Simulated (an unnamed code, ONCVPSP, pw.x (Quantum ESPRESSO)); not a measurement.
From atom to crystal: ONCV potential for Sc (Z = 21)

Sc, optimised norm-conserving Vanderbilt (ONCV), made with ONCVPSP 4.0.1 (PBE, scalar-relativistic). Core [Ar], reference 3d1 4s2. Waves: 4s: rc 3.40 bohr, ncon 3, nbas 7, qcut 1.8 1/bohr, 2 projectors, debl 1.3 Ha; p scattering state at 0.24 Ha: rc 3.40 bohr, ncon 4, nbas 9, qcut 1.9 1/bohr, 2 projectors, debl 3.6 Ha; 3d: rc 1.95 bohr, ncon 5, nbas 9, qcut 9.7 1/bohr, 2 projectors, debl 1 Ha. Local part: polynomial inside 1.65 bohr (lpopt 5, dvloc0 6 Ha). Core correction: Teter function, fcfact 5, rcfact 1.15.

In the p channel the program set the typed energies aside and used 0.050, 3.650 Ha.

Crystal test: bcc Sc in pw.x 7.5, no spin, 13³ k-points, Fermi–Dirac smearing 0.01 Ry, cutoffs 85/340 Ry. The reference is all-electron LAPW (unnamed code) with the same functional, mesh and smearing; V0 and B0 come from Birch–Murnaghan fits to the pressures at five volumes. Errors are pseudo minus all-electron; Δ is the rms difference of the E(V) curves that follow from these fits, minima aligned, over ±6 % about the mean V0. Mesh and smearing are coarse, so the numbers serve the comparison and aren't converged zero-temperature values; the lattice is a test structure that the element need not adopt.

All-electron: a0 = 3.685 Å (V0 = 25.02 Å³/atom), B0 = 52.2 GPa.

Problem. How far does the potential miss the all-electron equation of state?

Solution. mean pressure error (GPa): +2.13; a0 (Å): 3.743; a0 error (%): +1.58; B0 error (%): -18.1; Δ (meV/atom): 12.3. The largest radius (3.40 bohr) exceeds half the bond length (3.01 bohr), so the spheres overlap, which is one possible source of error among others. This is a poor potential for the solid.

| V (Å³/atom) | P all-electron (GPa) | P pseudo (GPa) |
| --- | --- | --- |
| 23.762 | 2.92 | 4.86 |
| 24.388 | 1.38 | 3.45 |
| 25.013 | 0.01 | 2.16 |
| 25.638 | -1.23 | 0.99 |
| 26.264 | -2.35 | -0.07 |

Problem. At the middle volume, how do free energy and pressure move when the wave cutoff is lowered (ecutrho kept at four times it)?

Solution.

```
cutoff (Ry)  shift of F (meV/atom)  shift of P (GPa)
         38                 +659.2            -11.17
         51                 +112.7             -4.01
         68                   +3.3             -0.22
```

Input at the middle volume:

```
&control
  calculation='scf', prefix='x', pseudo_dir='./', outdir='./tmp', tstress=.true., disk_io='low'
/
&system
  ibrav=0, nat=1, ntyp=1, ecutwfc=85, ecutrho=340, nbnd=8,
  occupations='smearing', smearing='fd', degauss=0.01
/
&electrons
  conv_thr=1e-09, mixing_beta=0.4, electron_maxstep=70
/
ATOMIC_SPECIES
Sc 1.0 Sc.UPF
CELL_PARAMETERS angstrom
  -1.84233498 1.84233498 1.84233498
  1.84233498 -1.84233498 1.84233498
  1.84233498 1.84233498 -1.84233498
ATOMIC_POSITIONS crystal
Sc 0.0000 0.0000 0.0000
K_POINTS automatic
13 13 13 0 0 0
```

```bash
pw.x < Sc.scf.in > Sc.scf.out
```

Lines of the output:

```
Message from routine setup:
     using ibrav=0 with symmetry is DISCOURAGED, use correct ibrav instead
     lattice parameter (alat)  =       6.0301  a.u.
     unit-cell volume          =     168.7961 (a.u.)^3
     number of electrons       =         3.00
     number of Kohn-Sham states=            8
     kinetic-energy cutoff     =      85.0000  Ry
     charge density cutoff     =     340.0000  Ry
     scf convergence threshold =      1.0E-09
     Exchange-correlation= PBE
     number of k points=    84  Fermi-Dirac smearing, width (Ry)=  0.0100
     iteration #  1     ecut=    85.00 Ry     beta= 0.40
     total energy              =      -3.92886825 Ry
     estimated scf accuracy    <       0.00580065 Ry
     iteration #  2     ecut=    85.00 Ry     beta= 0.40
     total energy              =      -3.92930963 Ry
     estimated scf accuracy    <       0.00100515 Ry
     iteration #  3     ecut=    85.00 Ry     beta= 0.40
     total energy              =      -3.92966256 Ry
     estimated scf accuracy    <       0.00009659 Ry
     iteration #  4     ecut=    85.00 Ry     beta= 0.40
     c_bands:  1 eigenvalues not converged
     c_bands:  1 eigenvalues not converged
     c_bands:  1 eigenvalues not converged
     c_bands:  1 eigenvalues not converged
     total energy              =      -3.92983794 Ry
     estimated scf accuracy    <       0.00001124 Ry
     iteration #  5     ecut=    85.00 Ry     beta= 0.40
     c_bands:  1 eigenvalues not converged
     total energy              =      -3.92984434 Ry
     estimated scf accuracy    <       0.00000584 Ry
     iteration #  6     ecut=    85.00 Ry     beta= 0.40
     total energy              =      -3.92985195 Ry
     estimated scf accuracy    <       0.00000003 Ry
     iteration #  7     ecut=    85.00 Ry     beta= 0.40
     total energy              =      -3.92985221 Ry
     estimated scf accuracy    <          2.6E-09 Ry
     iteration #  8     ecut=    85.00 Ry     beta= 0.40
     total energy              =      -3.92985223 Ry
     estimated scf accuracy    <       0.00000002 Ry
     iteration #  9     ecut=    85.00 Ry     beta= 0.40
     the Fermi energy is     5.1475 ev
!    total energy              =      -3.92985226 Ry
     estimated scf accuracy    <          6.6E-10 Ry
     smearing contrib. (-TS)   =      -0.00991288 Ry
     The total energy is F=E-TS. E is the sum of the following terms:
     one-electron contribution =       2.76080723 Ry
     hartree contribution      =       0.04749338 Ry
     xc contribution           =      -2.02437375 Ry
     ewald contribution        =      -4.70386625 Ry
     convergence has been achieved in   9 iterations
          total   stress  (Ry/bohr**3)                   (kbar)     P=       21.61
```

The run at the middle volume (84 k-points, 9 iterations) took about 12 s on one core of a shared host (Intel(R) Xeon(R) 6975P-C, 192 threads, 378 GiB, load 98).
